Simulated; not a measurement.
Space group P2_1/m (No. 11). a = 4.882 Å, b = 2.795 Å, c = 5.430 Å, α = 90.00°, β = 90.22°, γ = 90.00°
```json
{"atom": "Cr", "site": "2e", "symmetry": "m", "x": "0.7777", "y": "0.7500", "z": "0.4979"}
{"atom": "W", "site": "2e", "symmetry": "m", "x": "0.7416", "y": "0.7500", "z": "0.9986"}
{"atom": "N", "site": "2e", "symmetry": "m", "x": "0.0827", "y": "0.7500", "z": "0.2597"}
{"atom": "N", "site": "2e", "symmetry": "m", "x": "0.5849", "y": "0.2500", "z": "0.2744"}
```

Equation of state of this CrWN₂ structure (not necessarily the ground state), with shape and atoms relaxed at each volume where symmetry leaves them free. It has no gap at any of these volumes. These are results of DFT PBE, scalar-relativistic, plane waves, PAW, not measurements.

Settings: cutoff 420 eV, Γ-centred mesh 8×14×8 on the computed 8-atom cell, Gaussian smearing of 0.10 eV; no spin polarisation.

```
V (Å³/atom)  E − E(largest V) (meV/atom)  P (GPa)
      8.151                       150.04    59.03
      8.429                        64.41    40.32
      8.706                         8.63    24.52
      8.984                       -21.92    11.18
      9.262                       -31.23     0.00
      9.540                       -22.83    -9.27
      9.818                         0.00   -16.69
```

Q: Fit a third-order Birch–Murnaghan equation, E = E0 + (9V0B0/16)·[(x − 1)³B0' + (x − 1)²(6 − 4x)] with x = (V0/V)^(2/3), to E(V).

A: V0 = 9.26 Å³/atom, B0 = 338 GPa, B0' = 4.9.

Spin-orbit coupling is left out, which matters for the bands of heavy elements. Spin polarisation was left out, and a magnetic state may lie lower.

The cell was found from a structure generator's guess, not taken from experiment.

One of the runs behind this, the PBE cell relaxation (8 atoms in its input), took 3 min on 4 threads of Arm Neoverse N1, with a peak memory of 0.94 GiB. Launch command: `dft run input.yaml --threads 4 --pin off --max-ram 8192MiB --backend cpu --events-out ev --progress --plain --runs-dir out`. The host was shared, so the time is rough. The program was a development build.
